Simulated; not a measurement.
Method: DFT PBE, scalar-relativistic, plane waves, PAW. Cutoff 420 eV, Γ-centred meshes of about 0.25 Å⁻¹ or finer for metals and 0.3 Å⁻¹ for insulators (2π included), Gaussian smearing. No spin polarisation.

Relaxed structures of Ta6Mo, with energies over the first row. Coordination counts all near atoms (those within 1.25 times the shortest distance at each site; a plus sign parts nearer from farther groups).

| # | form | sites | V (Å³/atom) | coordination | ΔE (meV/atom) |
| --- | --- | --- | --- | --- | --- |
| 1 | R-3m | Ta 6c, 6c, 6c; Mo 3a | 17.9 | Ta 8+6, Mo 8+6 | 0 |
| 2 | R-3 | Ta 18f; Mo 3a | 17.9 | Ta 8+6, Mo 8+6 | 6 |

A further structure, relaxed alike:

```
Ta Mo
1.0
     0.00000    4.11057    4.11057
     4.11057    0.00000    4.11057
     4.11057    4.11057    0.00000
Ta Mo
6 1
Direct
  0.50000 0.00000 0.00000
  0.00000 0.50000 0.50000
  0.00000 0.50000 0.00000
  0.50000 0.00000 0.50000
  0.00000 0.00000 0.50000
  0.50000 0.50000 0.00000
  0.50000 0.50000 0.50000
```

Task: Place it among the others.

Result: It is the highest, 645 meV/atom above row 1, with space group Fm-3m (No. 225) and 19.8 Å³/atom. Counting all near atoms, this cell has Ta 10, Mo 12 and row 1 has Ta 8+6, Mo 8+6. Ta is surrounded by 2 Mo at 2.91 Å and 8 Ta at 2.91 Å; Mo is surrounded by 12 Ta at 2.91 Å.

The k mesh leaves some 4 meV/atom of noise in the energy of each metallic cell. Spin–orbit coupling, which can matter for Ta, is left out. Trial moments fell under 0.15 μB along the way in R-3m, R-3 and Fm-3m; another start might hold them. With atoms moved at random, row 1 came back. Row 2 and the further cell had no clear such test and can be saddle points.

Wall time of the runs with 7 atoms in the input, where recorded: PBE single point (3 runs), 18 to 87 s each; PBE cell relaxation (3 runs), 30 s to 15 min each. They ran on one thread of Arm Neoverse V2. Launch command: `dft run input.yaml --threads 1 --pin off --max-ram 2560MiB --backend cpu --events-out ev --progress --plain --runs-dir out`. This isn't a like-for-like benchmark. The hosts were shared, and the program was a development build.
